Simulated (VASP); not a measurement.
# Si8H3 in VASP: settings compared, part 2 of 2

VASP 6.6.1. The steps go on from the part before.

## 3. Single point, PBE

INCAR reads:

```
SYSTEM = Si8H3
PREC = Accurate ; ENCUT = 400
EDIFF = 1E-7 ; ISMEAR = 0
SIGMA = 0.05 ; LREAL = Auto
LASPH = .TRUE. ; NELM = 100
ALGO = Normal ; ISIF = 2
LWAVE = .FALSE. ; LCHARG = .FALSE.
GGA = PE ; NBANDS = 144
ISYM = 0 ; LUSENCCL = .FALSE.
```

KPOINTS reads:

```
regular mesh
0
G
  1 1 1
  0 0 0
```

POSCAR reads:

```
Si8H3                                   
1.0
    7.6805938572      7.6805938572      0.0000000000
   -7.6805938572      7.6805938572      0.0000000000
    0.0000000000      0.0000000000     23.4276500000
  Si              H             
    48    18
Selective dynamics
Direct
     0.6957784246666862    0.3011754981526751    0.4071522296127262   T   T   T
     0.8172430022715150    0.6808441801729510    0.4101247896733087   T   T   T
     0.0597213604227262    0.9443737549142622    0.4085522553888927   T   T   T
     0.3053003589675166    0.1946052479276131    0.4306530249836810   T   T   T
     0.9651725937569028    0.5378421050275088    0.4398379489656930   T   T   T
     0.2110560879294541    0.7900996442669604    0.4251920533561532   T   T   T
[... 32 lines left out ...]
     0.5014710887625963    0.9977015272543923    0.2021755246025362   T   T   T
     0.4967923546615933    0.5029629659120524    0.2031433420590970   T   T   T
     0.8750000000000000    0.3750000000000000    0.1455075519999980   F   F   F
     0.8750000000000000    0.8750000000000000    0.1455075519999980   F   F   F
     0.1250000000000000    0.1250000000000000    0.1455075519999980   F   F   F
     0.3750000000000000    0.3750000000000000    0.1455075519999980   F   F   F
     0.1250000000000000    0.6250000000000000    0.1455075519999980   F   F   F
     0.3750000000000000    0.8750000000000000    0.1455075519999980   F   F   F
[... 16 lines left out ...]
     0.7016281893000027    0.5483718106999973    0.1067115139999970   F   F   F
     0.5483718106999973    0.7016281893000027    0.1067115139999970   F   F   F
     0.2283629735283805    0.7710792948694706    0.4880630063378286   T   T   T
     0.2551639392386448    0.2369092004925308    0.4872548565923653   T   T   T
```

Potentials or basis: VASP PAW PBE potentials, release 64 (Si, H).

The run is started by

```console
> cat potpaw_PBE.64/Si/POTCAR potpaw_PBE.64/H/POTCAR > POTCAR
> mpirun -np 1 vasp_gam > vasp.out
```

Wall time 2.1 min (1 × NVIDIA H100 80GB with 1 thread of AMD EPYC 7R13 (Zen 3), shared host); peak memory 1.9 GiB.

The run converged. Its results:

```yaml
Free_energy: -307.9074 eV
Largest_force: 0.380 eV/Å
Band_gap_on_the_k_mesh: 0.49 eV, direct
```

Forces in eV/Å, atoms in the order of the input:
```
Si  -0.099 -0.017 -0.085
Si   0.133 -0.008 -0.096
Si   0.103  0.027 -0.056
Si   0.012 -0.012  0.078
Si  -0.041 -0.011  0.070
Si  -0.060  0.000  0.069
Si   0.012  0.006  0.104
Si   0.045 -0.002  0.042
Si  -0.039 -0.005  0.106
Si   0.030 -0.028  0.099
Si   0.019 -0.041  0.088
Si   0.006  0.011  0.087
Si  -0.033 -0.021  0.090
Si  -0.002  0.003  0.082
Si  -0.013  0.029  0.088
Si   0.020  0.039  0.095
Si  -0.003 -0.003  0.032
Si  -0.054 -0.004  0.141
Si  -0.034 -0.047  0.087
Si   0.034  0.068  0.096
Si   0.007  0.002  0.022
Si   0.012  0.000  0.026
Si   0.012  0.003  0.034
Si  -0.006  0.006  0.172
Si   0.000 -0.005 -0.013
Si  -0.007  0.006 -0.022
Si  -0.016  0.003 -0.012
Si   0.001 -0.001 -0.027
Si   0.000  0.009 -0.012
Si   0.009 -0.004 -0.011
Si  -0.003  0.005 -0.009
Si  -0.005 -0.012 -0.020
Si   0.005  0.001 -0.040
Si   0.004  0.001 -0.057
Si  -0.008  0.002 -0.047
Si  -0.001  0.000 -0.056
Si   0.015 -0.003 -0.060
Si   0.008 -0.002 -0.055
Si   0.007  0.004 -0.052
Si  -0.011 -0.004 -0.049
Si   0.210 -0.009 -0.125
Si  -0.288  0.010 -0.156
Si  -0.301  0.016 -0.135
Si  -0.270  0.036 -0.136
Si   0.272  0.054 -0.220
Si   0.295 -0.048 -0.235
Si   0.223 -0.005 -0.137
Si  -0.249 -0.055 -0.105
H   -0.275 -0.024 -0.010
H    0.265  0.010  0.049
H   -0.257  0.023  0.070
H    0.272 -0.002 -0.022
H   -0.259 -0.029  0.067
H    0.282  0.007 -0.027
H   -0.260  0.028  0.057
H    0.304 -0.017 -0.020
H   -0.304  0.024 -0.025
H    0.266  0.004  0.049
H   -0.299 -0.016 -0.035
H    0.267 -0.009  0.049
H   -0.270  0.018 -0.022
H    0.264 -0.008  0.049
H   -0.258 -0.023  0.063
H    0.290  0.018 -0.008
H    0.012  0.000  0.034
H    0.005  0.001  0.002
```

Levels at points of the mesh, in eV from the valence-band top:
```
           k point  band 101  band 102  band 103  band 104  band 105  band 106  band 107  band 108  band 109  band 110
(0.00, 0.00, 0.00)     -0.66     -0.48     -0.41     -0.11      0.00      0.49      0.59      1.05      1.13      1.14
```

## 4. Single point, RPBE

INCAR: that of step 3 with these lines changed.

```diff
@@ -7,3 +7,3 @@
 LWAVE = .FALSE. ; LCHARG = .FALSE.
-GGA = PE ; NBANDS = 144
+GGA = RP ; NBANDS = 144
 ISYM = 0 ; LUSENCCL = .FALSE.
```

KPOINTS is that of step 3.

POSCAR is that of step 3.

The run is started by

```console
> cat potpaw_PBE.64/Si/POTCAR potpaw_PBE.64/H/POTCAR > POTCAR
> mpirun -np 1 vasp_gam > vasp.out
```

It took 2.1 min on 1 × NVIDIA H100 80GB with 1 thread of AMD EPYC 7R13 (Zen 3), shared host; peak memory 1.9 GiB.

Results (log left out):

```
Free energy            : -297.1133 eV
Largest force          : 0.452 eV/Å
Band gap on the k mesh : 0.50 eV, direct
```

Forces in eV/Å, atoms in the order of the input:
```
Si  -0.079 -0.012 -0.019
Si   0.113 -0.013 -0.041
Si   0.086  0.023  0.011
Si  -0.005 -0.012  0.154
Si   0.000 -0.018  0.203
Si  -0.036 -0.003  0.154
Si   0.049  0.015  0.214
Si   0.009  0.003  0.171
Si  -0.016  0.003  0.138
Si  -0.004 -0.036  0.134
Si  -0.010 -0.035  0.114
Si  -0.014  0.007  0.108
Si  -0.014 -0.027  0.111
Si   0.020  0.013  0.106
Si   0.011  0.017  0.117
Si  -0.005  0.047  0.127
Si  -0.004 -0.004  0.041
Si  -0.059 -0.005  0.162
Si  -0.037 -0.048  0.102
Si   0.035  0.066  0.109
Si   0.008  0.002  0.028
Si   0.014  0.000  0.035
Si   0.011  0.004  0.047
Si  -0.009  0.009  0.187
Si   0.001 -0.003 -0.014
Si  -0.007  0.002 -0.029
Si  -0.018  0.002 -0.021
Si   0.005  0.003 -0.035
Si  -0.001  0.012 -0.015
Si   0.009 -0.008 -0.012
Si  -0.004  0.003 -0.013
Si  -0.004 -0.010 -0.026
Si   0.010  0.003 -0.040
Si  -0.001  0.002 -0.056
Si  -0.013  0.001 -0.048
Si  -0.006 -0.002 -0.056
Si   0.021 -0.003 -0.059
Si   0.016 -0.003 -0.055
Si   0.012  0.005 -0.051
Si  -0.015 -0.002 -0.051
Si   0.209 -0.010 -0.230
Si  -0.288  0.011 -0.260
Si  -0.300  0.016 -0.240
Si  -0.270  0.038 -0.240
Si   0.272  0.055 -0.325
Si   0.294 -0.049 -0.340
Si   0.222 -0.004 -0.241
Si  -0.248 -0.058 -0.209
H   -0.321 -0.024 -0.024
H    0.311  0.010  0.035
H   -0.303  0.023  0.056
H    0.318 -0.001 -0.038
H   -0.306 -0.030  0.053
H    0.328  0.007 -0.042
H   -0.307  0.028  0.044
H    0.349 -0.017 -0.036
H   -0.349  0.024 -0.041
H    0.312  0.004  0.035
H   -0.344 -0.017 -0.050
H    0.313 -0.009  0.036
H   -0.316  0.019 -0.036
H    0.311 -0.007  0.035
H   -0.304 -0.023  0.049
H    0.336  0.017 -0.024
H    0.024 -0.001  0.066
H   -0.010 -0.001  0.035
```

Levels at points of the mesh, in eV from the valence-band top:
| k point | band 102 | band 103 | band 104 | band 105 | band 106 | band 107 | band 108 | band 109 |
| --- | --- | --- | --- | --- | --- | --- | --- | --- |
| (0.00, 0.00, 0.00) | -0.48 | -0.42 | -0.10 | 0.00 | 0.50 | 0.60 | 1.08 | 1.15 |

Caveat: the PAW data sets were made with another functional, which shifts forces and pressure a little. RPBE gaps usually lie below the measured ones, often by a third to a half.

## 5. The runs side by side

| task | level | cell | gap on the mesh (eV) | largest force (eV/Å) |
| --- | --- | --- | --- | --- |
| relaxation of the atoms | PBE+D3(BJ) | atoms relaxed | 0.49 | - |
| single point | PBE | as given | 0.49 | 0.38 |
| single point | RPBE | as given | 0.50 | 0.45 |

Alike in all rows: potentials or basis VASP PAW PBE potentials, release 64 (Si, H); no spin polarisation; k mesh 1 × 1 × 1; cutoff (eV) 400; smearing gaussian 0.05 eV.

Caveats: the PAW data sets were made with another functional, which shifts forces and pressure a little (some runs).

Absolute energies hang on the potentials; compare differences alone.
